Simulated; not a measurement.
Relaxed sheet of LaSeCl:

```
La Se Cl
1.0
     4.15964    0.00000    0.00000
    -2.07982    3.60236    0.00000
     0.00000    0.00000   32.00000
La Se Cl
1 1 1
Direct
  0.00000 0.00000 0.50245
  0.33333 0.66667 0.55268
  0.33333 0.66667 0.44487
```

Level of theory: DFT PBE+D3(BJ), scalar-relativistic, plane waves, PAW. Settings: cutoff 420 eV, Γ-centred mesh 9×9×1 on the computed 3-atom cell, Gaussian smearing of 0.02 eV; no spin polarisation. No periodic images along c.

Atoms relax at each strain; gaps are the least on the k mesh and, where one was run, the band path; stress is positive in compression. Unstrained, the thickness is 3.450 Å; its gap was read on the k mesh alone and doesn't compare with the rows, so it is left out.

Q: How does it respond to strain along x (y held)?

A: 
| strain (%) | ΔE (meV/cell) | σxx (N/m) | σyy (N/m) | gap | thickness (Å) |
| --- | --- | --- | --- | --- | --- |
| -2 | 6.8 | 0.73 | 0.36 | 2.34 eV | 3.476 |
| +2 | 6.3 | -0.67 | -0.34 | 2.33 eV | 3.424 |
| +5 | 37.7 | -1.55 | -0.87 | 2.30 eV | 3.391 |

Spin-orbit coupling is left out, which matters for the bands of heavy elements. Empty f levels come out too low without a Hubbard U and can form the conduction band's edge or flat bands above it. The sheet is a generated trial structure of the 1H type, which may not exist.

The stresses at ±2 % give C11 = 35 N/m along the strain and C12 = 18 N/m across it. The energy's curvature, (ΔE₊ + ΔE₋)/(ε²·A) with A = 14.98 Å², gives 35 N/m for C11.

Wall time of the runs with 3 atoms in the input, where recorded: PBE+D3(BJ) cell relaxation, 14 s; PBE+D3(BJ) relaxation (3 runs), 39 to 83 s each. They ran on 2 threads of Intel Xeon Platinum 8488C (Sapphire Rapids). Launch command: `dft run input.yaml --threads 2 --pin off --max-ram 5632MiB --backend cpu --events-out ev --progress --plain --runs-dir out`. This isn't a like-for-like benchmark. The hosts were shared with other jobs. The program was a development build.
